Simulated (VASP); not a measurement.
## NiSb (Breithauptite): molecular dynamics

Aim: follow NiSb (Breithauptite) in time and read averages from the run. The start is a cell from a database of measured crystal structures.

Main program and level: VASP 6.6.1; PBE, spin-polarised from a ferromagnetic start; plane waves and PAW (Sb, Ni).

The database entry behind the starting cell differs from later determinations by our own check (c about 0.3 % short), so it need not match the best structure at ambient conditions.

## Step 1: The starting structure

Symmetry: P6_3/mmc, No. 194, hexagonal system. Conventional cell: a = 3.928 Å, b = 3.928 Å, c = 5.120 Å, α = 90.00°, β = 90.00°, γ = 120.00°. Nearest to Sb lie 6 Ni at 2.60 Å. Nearest to Ni lie 2 Ni at 2.56 Å and 6 Sb at 2.60 Å. Farther neighbours are not listed.

## Step 2: Relax the host

First cell and atoms are relaxed at a raised cutoff, so that later runs start from this functional's own cell.

File INCAR:

```
SYSTEM = NiSb
PREC = Accurate
ENCUT = 360
EDIFF = 1E-06
NELM = 120
ISMEAR = 0
SIGMA = 0.1
LREAL = .FALSE.
ALGO = Normal
GGA = PE
NBANDS = 25
ISPIN = 2
MAGMOM = 0 0 1 1
LASPH = .TRUE.
LMAXMIX = 4
LORBIT = 11
LWAVE = .FALSE.
LCHARG = .FALSE.
KPAR = 4
IBRION = 2
NSW = 40
ISIF = 3
EDIFFG = -0.02
POTIM = 0.4
```

File POSCAR:

```
NiSb
1.0
    3.9280000000      0.0000000000      0.0000000000
   -1.9640000000      3.4017477861      0.0000000000
    0.0000000000      0.0000000000      5.1200000000
Sb Ni
2 2
Direct
    0.6666666667      0.3333333333      0.7500000000
    0.3333333333      0.6666666667      0.2500000000
    0.0000000000      0.0000000000      0.5000000000
    0.0000000000      0.0000000000      0.0000000000
```

File KPOINTS:

```
Automatic mesh
0
Gamma
6 6 4
0 0 0
```

The projector-augmented-wave data sets are Sb and Ni (PBE family, release 64).

Run with:

```bash
$ mpirun -np 4 vasp_std
```

Output:

```text
[banner, memory and clock lines left out]
running    4 mpi-ranks, on    1 nodes
 distrk:  each k-point on    1 cores,    4 groups
 distr:  one band on    1 cores,    1 groups

 POSCAR found type information on POSCAR SbNi
 POSCAR found :  2 types and       4 ions
 LDA part: xc-table for (Slater+PW92), standard interpolation
 POSCAR, INCAR and KPOINTS ok, starting setup
 FFT: planning ... GRIDC
 FFT: planning ... GRID_SOFT
 FFT: planning ... GRID
 WAVECAR not read
 entering main loop
       N       E                     dE             d eps       ncg     rms          rms(c)
DAV:   1     0.146606518760E+03    0.14661E+03   -0.94783E+03  2108   0.929E+02
DAV:   2    -0.140845878627E+02   -0.16069E+03   -0.15134E+03  2260   0.232E+02
DAV:   3    -0.213789522148E+02   -0.72944E+01   -0.71541E+01  2596   0.602E+01
DAV:   4    -0.215226964187E+02   -0.14374E+00   -0.14354E+00  2415   0.843E+00
DAV:   5    -0.215276673025E+02   -0.49709E-02   -0.49707E-02  2674   0.160E+00    0.141E+01
DAV:   6    -0.243448493017E+02   -0.28172E+01   -0.21633E+01  2458   0.817E+01    0.180E+01
DAV:   7    -0.202958340039E+02    0.40490E+01   -0.93910E+00  2517   0.577E+01    0.346E+00
DAV:   8    -0.203156800985E+02   -0.19846E-01   -0.72311E-01  2924   0.739E+00    0.239E+00
DAV:   9    -0.202730437723E+02    0.42636E-01   -0.13217E-01  2541   0.560E+00    0.713E-01
DAV:  10    -0.202741151574E+02   -0.10714E-02   -0.44307E-03  2617   0.546E-01    0.359E-01
DAV:  11    -0.202744629033E+02   -0.34775E-03   -0.76909E-04  2471   0.339E-01    0.179E-01
DAV:  12    -0.202743349685E+02    0.12793E-03   -0.43722E-04  2580   0.339E-01    0.400E-02
DAV:  13    -0.202743457898E+02   -0.10821E-04   -0.43389E-05  2343   0.562E-02    0.237E-02
DAV:  14    -0.202743461880E+02   -0.39818E-06   -0.38089E-06  2309   0.196E-02
   1 F= -.20274346E+02 E0= -.20267646E+02  d E =-.202743E+02  mag=    -0.0002
 curvature:   0.00 expect dE= 0.000E+00 dE for cont linesearch  0.000E+00
 trial: gam= 0.00000 g(F)=  0.370E-47 g(S)=  0.721E-01 ort = 0.000E+00 (trialstep = 0.100E+01)
 search vector abs. value=  0.721E-01
 bond charge predicted
       N       E                     dE             d eps       ncg     rms          rms(c)
DAV:   1    -0.213599591729E+02   -0.10856E+01   -0.88688E+00  2417   0.429E+01    0.971E+00
DAV:   2    -0.234432126603E+02   -0.20833E+01   -0.19344E+01  2508   0.704E+01    0.153E+01
DAV:   3    -0.203394352817E+02    0.31038E+01   -0.68420E+00  2461   0.450E+01    0.243E+00
DAV:   4    -0.203066776332E+02    0.32758E-01   -0.23055E-01  2253   0.496E+00    0.118E+00
DAV:   5    -0.202920844834E+02    0.14593E-01   -0.14269E-02  3254   0.157E+00    0.247E-01
DAV:   6    -0.202917221743E+02    0.36231E-03   -0.17018E-03  2269   0.258E-01    0.881E-02
DAV:   7    -0.202917309176E+02   -0.87433E-05   -0.63024E-05  2530   0.630E-02    0.826E-02
DAV:   8    -0.202917745588E+02   -0.43641E-04   -0.76765E-05  2518   0.129E-01    0.615E-02
DAV:   9    -0.202917480995E+02    0.26459E-04   -0.53225E-05  2394   0.115E-01    0.265E-02
DAV:  10    -0.202917472644E+02    0.83518E-06   -0.14795E-06  1080   0.991E-03
   2 F= -.20291747E+02 E0= -.20285356E+02  d E =-.174011E-01  mag=    -0.0000
 trial-energy change:   -0.017401  1 .order   -0.017481   -0.072060    0.037098
 step:   0.6601(harm=  0.6601)  dis= 0.00000  next Energy=   -20.298131 (dE=-0.238E-01)
 bond charge predicted
       N       E                     dE             d eps       ncg     rms          rms(c)
DAV:   1    -0.204277141531E+02   -0.13597E+00   -0.10099E+00  2433   0.142E+01    0.353E+00
DAV:   2    -0.207410504334E+02   -0.31334E+00   -0.20962E+00  2492   0.256E+01    0.560E+00
DAV:   3    -0.202991287801E+02    0.44192E+00   -0.10408E+00  2508   0.183E+01    0.429E-01
DAV:   4    -0.202988005514E+02    0.32823E-03   -0.31883E-02  2195   0.971E-01    0.402E-01
DAV:   5    -0.202971395188E+02    0.16610E-02   -0.33586E-03  2637   0.946E-01    0.761E-02
DAV:   6    -0.202971469748E+02   -0.74561E-05   -0.19917E-04  2188   0.868E-02    0.611E-02
DAV:   7    -0.202971392852E+02    0.76896E-05   -0.37180E-05  2192   0.503E-02    0.906E-03
DAV:   8    -0.202971390296E+02    0.25562E-06   -0.44690E-06  2170   0.223E-02
   3 F= -.20297139E+02 E0= -.20290626E+02  d E =-.227928E-01  mag=    -0.0000
 curvature:  -0.33 expect dE=-0.106E-03 dE for cont linesearch -0.359E-04
 ZBRENT: interpolating
 opt :   0.6840  next Energy=   -20.297172 (dE=-0.228E-01)
 bond charge predicted
       N       E                     dE             d eps       ncg     rms          rms(c)
DAV:   1    -0.202977646289E+02   -0.62534E-03   -0.49703E-03  2419   0.996E-01    0.241E-01
DAV:   2    -0.202991508312E+02   -0.13862E-02   -0.96801E-03  2509   0.175E+00    0.384E-01
DAV:   3    -0.202971423038E+02    0.20085E-02   -0.44143E-03  2509   0.122E+00    0.409E-02
DAV:   4    -0.202971245876E+02    0.17716E-04   -0.10713E-04  2195   0.733E-02    0.115E-02
DAV:   5    -0.202971230560E+02    0.15316E-05   -0.36637E-06  2409   0.274E-02    0.340E-03
DAV:   6    -0.202971232558E+02   -0.19980E-06   -0.75072E-07  1065   0.584E-03
   4 F= -.20297123E+02 E0= -.20290616E+02  d E =-.227771E-01  mag=     0.0000
 curvature:  -0.31 expect dE=-0.922E-04 dE for cont linesearch -0.125E-04
 ZBRENT: accuracy reached
 trial: gam= 0.02790 g(F)=  0.110E-45 g(S)=  0.300E-03 ort =-0.171E-02 (trialstep = 0.937E+00)
 search vector abs. value=  0.261E-03
 bond charge predicted
       N       E                     dE             d eps       ncg     rms          rms(c)
DAV:   1    -0.202976016907E+02   -0.47863E-03   -0.93003E-03  2485   0.608E-01    0.121E-01
DAV:   2    -0.202974110304E+02    0.19066E-03   -0.28961E-04  2867   0.265E-01    0.806E-02
DAV:   3    -0.202973866133E+02    0.24417E-04   -0.37191E-04  2482   0.335E-01    0.764E-02
DAV:   4    -0.202973028780E+02    0.83735E-04   -0.12871E-04  2669   0.199E-01    0.571E-03
DAV:   5    -0.202973037212E+02   -0.84323E-06   -0.16016E-05  2164   0.337E-02    0.457E-03
DAV:   6    -0.202973036857E+02    0.35552E-07   -0.23467E-07  1062   0.431E-03
   5 F= -.20297304E+02 E0= -.20290829E+02  d E =-.180430E-03  mag=    -0.0000
 trial-energy change:   -0.000180  1 .order   -0.000180   -0.000237   -0.000123
 step:   1.9575(harm=  1.9575)  dis= 0.00000  next Energy=   -20.297370 (dE=-0.247E-03)
 reached required accuracy - stopping structural energy minimisation
```

Wall time 24 s (4 MPI ranks of AMD EPYC 9R45, shared host); peak memory 0.64 GiB; 82 s of CPU time.

The logs omit lines about the potential files and the build; timing stands in the text.

Parts of OUTCAR (step 2):

```text
ion  position               nearest neighbor table
   1  0.667  0.333  0.750-   3 2.60   4 2.60   3 2.60   4 2.60   3 2.60   4 2.60   2 3.42   2 3.42
                             2 3.42   2 3.42   2 3.42   2 3.42
   2  0.333  0.667  0.250-   3 2.60   4 2.60   3 2.60   4 2.60   3 2.60   4 2.60   1 3.42   1 3.42
                             1 3.42   1 3.42   1 3.42   1 3.42
   3  0.000  0.000  0.500-   4 2.56   4 2.56   1 2.60   2 2.60   1 2.60   2 2.60   1 2.60   2 2.60

  LATTYP: Found a hexagonal cell.
 ALAT       =     3.9280000000
 C/A-ratio  =     1.3034623218

 Subroutine GETGRP returns: Found 24 space group operations
 (whereof 12 operations were pure point group operations)

The static configuration has the point symmetry D_3d.
 The point group associated with its full space group is D_6h.

 Found     21 irreducible k-points:

   k-points           NKPTS =     21   k-points in BZ     NKDIM =     21   number of bands    NBANDS=     25

   dimension x,y,z NGX =    24 NGY =   24 NGZ =   32
   dimension x,y,z NGXF=    48 NGYF=   48 NGZF=   64

   ENCUT  =  360.0 eV  26.46 Ry    5.14 a.u.   6.08  6.08  7.92*2*pi/ulx,y,z

   NELECT =      30.0000    total number of electrons

 k-points in reciprocal lattice and weights: Automatic mesh
   0.00000000  0.00000000  0.00000000       0.007
   0.16666667  0.00000000  0.00000000       0.042
   0.33333333  0.00000000  0.00000000       0.042
   0.50000000  0.00000000  0.00000000       0.021
   0.16666667  0.16666667  0.00000000       0.042
   0.33333333  0.16666667  0.00000000       0.083
   0.33333333  0.33333333  0.00000000       0.014
   0.00000000  0.00000000  0.25000000       0.014
   0.16666667  0.00000000  0.25000000       0.083
[...]
0.33333333  0.16666667  0.50000000       0.083
   0.33333333  0.33333333  0.50000000       0.014

 average (electrostatic) potential at core
       1 -83.4121       2 -83.4121       3 -81.8479       4 -81.8479

 E-fermi :   9.6602

 spin component 1
 k-point     1 :       0.0000    0.0000    0.0000
  band No.  band energies     occupation
    ...
      9       7.5778      1.00000
     10       7.5778      1.00000
     11       8.3267      1.00000
     12       8.3267      1.00000
     13       9.5776      0.87879
     14      10.2027      0.00000
     15      10.2027      0.00000
     16      12.0306      0.00000
     17      12.0306      0.00000
     18      12.7486      0.00000
    ...

 k-point     2 :       0.1667    0.0000    0.0000
  band No.  band energies     occupation
    ...
     11       8.3083      1.00000
     12       8.3285      1.00000
     13       8.5447      1.00000
     14       9.2910      1.00000
     15       9.4680      0.99672
     16      10.9948      0.00000
     17      12.7858      0.00000
     18      12.9040      0.00000
     19      14.2401      0.00000
     20      15.2462      0.00000
    ...

 k-point     3 :       0.3333    0.0000    0.0000
  band No.  band energies     occupation
    ...
     11       7.7596      1.00000
     12       8.1553      1.00000
     13       8.2774      1.00000
     14       8.3341      1.00000
     15       8.9257      1.00000
     16       9.8145      0.01458
     17      11.3039      0.00000
     18      13.3384      0.00000
     19      13.3416      0.00000
     20      15.3217      0.00000
    ...

 k-point     4 :       0.5000    0.0000    0.0000
  band No.  band energies     occupation
    ...
     12       7.8238      1.00000
     13       8.0845      1.00000
     14       8.2661      1.00000
     15       8.3383      1.00000
     16       9.2175      1.00000
     17      10.7097      0.00000
     18      13.0387      0.00000
     19      13.4565      0.00000
     20      14.9256      0.00000
     21      14.9363      0.00000
    ...

 k-point     5 :       0.1667    0.1667    0.0000
  band No.  band energies     occupation
    ...
     11       7.7578      1.00000
     12       8.2895      1.00000
     13       8.3273      1.00000
     14       8.4096      1.00000
     15       9.2242      1.00000
     16      11.3447      0.00000
     17      11.5445      0.00000
     18      11.7848      0.00000
     19      13.9435      0.00000
     20      14.8385      0.00000
    ...

 k-point     6 :       0.3333    0.1667    0.0000
  band No.  band energies     occupation
    ...
     11       7.8869      1.00000
     12       7.9238      1.00000
     13       8.2761      1.00000
     14       8.3251      1.00000
     15       8.5391      1.00000
     16       9.9404      0.00004
     17      10.4533      0.00000
     18      11.5837      0.00000
     19      13.0609      0.00000
     20      14.2744      0.00000
    ...

  Total       -0.0727923     -0.0727923      0.0296361      0.0000000      0.0000000      0.0000000
  in kB       -1.6526095     -1.6526095      0.6728314      0.0000000      0.0000000      0.0000000
  external PRESSURE =      -0.8774626 kB  Pullay stress =       0.0000000 kB

  energy-cutoff  :      360.00
  volume of cell :       70.57
      direct lattice vectors                 reciprocal lattice vectors
     3.964721013 -0.000000000  0.000000000     0.252224557  0.145621916  0.000000000
    -1.982360506  3.433549116 -0.000000000     0.000000000  0.291243831  0.000000000
    -0.000000000 -0.000000000  5.184056340    -0.000000000  0.000000000  0.192899138

 POSITION                                       TOTAL-FORCE (eV/Angst)
 -----------------------------------------------------------------------------------
      1.98236      1.14452      3.88804         0.000000     -0.000000      0.000000
     -0.00000      2.28903      1.29601        -0.000000      0.000000      0.000000
     -0.00000     -0.00000      2.59203        -0.000000      0.000000      0.000000
     -0.00000      0.00000      0.00000        -0.000000     -0.000000      0.000000
 -----------------------------------------------------------------------------------
    total drift:                               -0.000000      0.000000     -0.000000

  FREE ENERGIE OF THE ION-ELECTRON SYSTEM (eV)
  ---------------------------------------------------
  free  energy   TOTEN  =       -20.2973036857 eV

  energy  without entropy=      -20.2843534552  energy(sigma->0) =      -20.29082857

 reached required accuracy - stopping structural energy minimisation

 total charge
# of ion       s       p       d       tot
------------------------------------------
    1        1.136   1.206   0.070   2.412
    2        1.136   1.206   0.070   2.412
    3        0.441   0.457   8.439   9.338
    4        0.441   0.457   8.439   9.338
--------------------------------------------------
tot          3.154   3.327  17.019  23.500

 magnetization (x)
# of ion       s       p       d       tot
------------------------------------------
    1       -0.000  -0.000   0.000  -0.000
    2       -0.000  -0.000   0.000  -0.000
    3        0.000  -0.000  -0.000  -0.000
    4        0.000  -0.000  -0.000  -0.000
--------------------------------------------------
tot          0.000  -0.000  -0.000  -0.000

[... 1 further part left out ...]
```

CONTCAR:

```
NiSb
   1.00000000000000
     3.9647210129454136   -0.0000000000000000    0.0000000000000000
    -1.9823605064727068    3.4335491161643978   -0.0000000000000000
    -0.0000000000000000   -0.0000000000000000    5.1840563395914501
  Sb              Ni
     2     2
Direct
     0.6666666667000030    0.3333333332999970    0.7500000000000000
     0.3333333332999970    0.6666666667000030    0.2500000000000000
     0.0000000000000000    0.0000000000000000    0.5000000000000000
     0.0000000000000000    0.0000000000000000    0.0000000000000000
```

The moments of the start collapse, so the state is non-magnetic; other starts or orders were not tried. The k-mesh is coarse for a metal. The run keeps the 24 symmetry operations of its start, so it cannot find a distortion of lower symmetry.

Relaxation path:

```tsv
step	energy less that of the first step (eV)	largest force (eV/Å)	pressure (GPa)	volume (Å³)
1	0.0000	0.0000	3.69	68.41
2	-0.0174	0.0000	-1.83	71.58
3	-0.0228	0.0000	0.13	70.49
4	-0.0228	0.0000	-0.10	70.57
5	-0.0230	0.0000	-0.09	70.57
```

```tsv
conventional cell, symmetrised	before	after	change
a (Å)	3.928	3.965	+0.9 %
b (Å)	3.928	3.965	+0.9 %
c (Å)	5.120	5.184	+1.3 %
volume (Å³/atom)	17.10	17.64	+3.2 %
```

Final coordinates:

```xyz
4
Lattice="3.9647 0.0000 0.0000 -1.9824 3.4335 0.0000 0.0000 0.0000 5.1841" Properties=species:S:1:pos:R:3 pbc="T T T"
Sb    1.9824    1.1445    3.8880
Sb    0.0000    2.2890    1.2960
Ni    0.0000    0.0000    2.5920
Ni    0.0000    0.0000    0.0000
```

Numbers from this step:

```
electronic cycles                               : 44
electrons                                       : 30
free energy (TOTEN)                             : -20.30 eV
energy at zero smearing                         : -20.29 eV
Fermi energy                                    : 9.660 eV
labelled metallic, from the levels on this mesh : yes
```

The spin moment in the PAW sphere vanishes on all atoms.

The run ended after 5 ionic steps, 0.023 eV below its first step, once forces and stress met EDIFFG = -0.02.

(Continued in part 2 of 3.)

[Lines on the potential files, build, host, timing and source positions are cut from VASP's logs without a mark.]

[Logs are printed without paths, hosts, clocks, repeated set-up lines and the standing remarks that a program may print on its own settings, such as how far it seeks lower states.]

[Hosts, paths, dates, database ids (printed as entryN), source tags and the programs' standing remarks are cut or masked in the printed files.]

[Runs that stopped without an error message from VASP are left out.]
